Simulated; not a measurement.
# What a trial cell of Si relaxes into

All numbers below come from DFT PBE, scalar-relativistic, plane waves, PAW. Cutoff 420 eV, Γ-centred k mesh, Gaussian smearing, no spin polarisation in the final step.

The start puts Si on the black phosphorus structure type (Cmce, No. 64), at a guessed volume.

```
Si
1.0
     1.71267   -5.43294    0.00000
     1.71267    5.43294    0.00000
     0.00000    0.00000    4.53262
Si
4
Direct
  0.09800 0.90200 0.91000
  0.59800 0.40200 0.59000
  0.90200 0.09800 0.09000
  0.40200 0.59800 0.41000
```

Cell and atoms relax at zero pressure; the relaxation can't lower the symmetry of the start. After a coarse first stage the cell is made exact in the group found at 0.06 Å.

Energies count from the standard state of Si at the same level.

Task: What does it relax into?

Result: It keeps Cmce (No. 64), but not the shape of the type it started on. The result has the alpha-gallium structure. Conventional cell: a = 4.751 Å, b = 7.631 Å, c = 3.744 Å. Si has 5 Si at 2.44–2.51 Å.

```
Si
1.0
     2.37552   -3.81563    0.00000
     2.37552    3.81563    0.00000
     0.00000    0.00000    3.74383
Si
4
Direct
  0.14711 0.85289 0.85122
  0.64711 0.35289 0.64878
  0.85289 0.14711 0.14878
  0.35289 0.64711 0.35122
```

Task: What are its volume, energy, density and gap?

Result: The volume per atom is 16.97 Å³, the density is 2.75 g/cm³ and the energy over the standard structure is 0.36 eV/atom. The gap on the 12×12×12 mesh is 0 eV (a metal).

The final run used a 12×12×12 mesh on its 4-atom cell and 0.10 eV smearing. The k mesh leaves about 4 meV/atom of noise in metals. A structure relaxed within its symmetry needn't be a true minimum.

Run times: 4 timed runs behind this (inputs of 2 to 4 atoms) took 1.4 to 89 s of wall time each, on one thread (processor not recorded). Among them: PBE single point, 2.8 s; PBE cell relaxation (2 runs), 64 to 89 s each. The times give a sense of scale, and aren't a controlled comparison. The program was a development build.
